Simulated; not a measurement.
AsPb₄: competing structures

Method: DFT PBE, scalar-relativistic, plane waves, PAW. All cells share a 420 eV cutoff and Γ-centred k meshes spaced at most about 0.3 Å⁻¹ (about 0.25 or finer for metals, 2π included). No spin polarisation.

Energies over the elements count from the elements' standard structures at the same level, with no fitted energy shifts.

These are static total energies at zero pressure. The comparison covers the computed candidates alone. Spin–orbit coupling, which can matter for Pb, is left out. The reference form of As is held partly by dispersion forces, which this level lacks.

Invented guesses were relaxed alike, and ends that match in structure were merged. ΔE counts from the first row. Coordination counts Pb atoms around As (those within 1.25 times the shortest such distance or 1.15 times the sum of covalent radii; a plus sign parts nearer from farther groups). The ends were matched against large subsets of the Crystallography Open Database and the Materials Project, so a missing match doesn't prove that a structure is unreported.

```csv
#,reached from,type and space group,atoms,Å³/atom,coordination,ΔE (meV/atom),gap on mesh (eV),in databases
1,Hg4Pt type (Im-3m),Im-3m (No. 229),5,34.5,As 8,0,0.00,no match
2,random cell,I4/mmm (No. 139),5,34.1,As 4,49,0.00,no match
3,random cell,P6/mmm (No. 191),5,46.4,As 2+6,329,0.00,no match
4,SO4 type (F-43m),F-43m (No. 216),5,67.9,As 4,510,0.00,no match
```

The lowest: Space group Im-3m (No. 229), cubic, a = 7.015 Å. As has 8 Pb at 3.04 Å; Pb is surrounded by 2 As at 3.04 Å and 6 Pb at 3.51 Å. Its energy over the elements is +0.20 eV/atom. The separate elements lie lower, so it is unstable against them. An observed structure of this formula, if there is one, may be missing.

```
As Pb
1.0
    -3.50743    3.50743    3.50743
     3.50743   -3.50743    3.50743
     3.50743    3.50743   -3.50743
As Pb
1 4
Cartesian
  0.0000 0.0000 0.0000
  1.7537 1.7537 1.7537
  -1.7537 1.7537 1.7537
  1.7537 1.7537 -1.7537
  1.7537 -1.7537 1.7537
```

The second: Space group I4/mmm (No. 139), tetragonal, a = 7.361 Å, c = 6.286 Å. As is surrounded by 4 Pb at 2.95 Å and 8 Pb at 3.87 Å; Pb has 1 As at 2.95 Å, 4 Pb at 3.19–3.22 Å and 2 As at 3.87 Å. Counting Pb atoms around As, the first has As 8 and the second has As 4. Cells relaxed within their symmetry can be saddle points.

```cif
data_structure
_symmetry_space_group_name_H-M 'I4/mmm'
_symmetry_Int_Tables_number 139
_cell_length_a 7.3611
_cell_length_b 7.3611
_cell_length_c 6.2856
_cell_angle_alpha 90.000
_cell_angle_beta 90.000
_cell_angle_gamma 90.000
_cell_volume 340.59
loop_
_atom_site_label
_atom_site_type_symbol
_atom_site_symmetry_multiplicity
_atom_site_Wyckoff_symbol
_atom_site_fract_x
_atom_site_fract_y
_atom_site_fract_z
_atom_site_occupancy
As1 As 2 a 0.00000 0.00000 0.00000 1
Pb1 Pb 8 h 0.21699 0.21699 0.50000 1
```

Some structure types and database cells were kept out of the candidates from the start, so a known form may be missing.
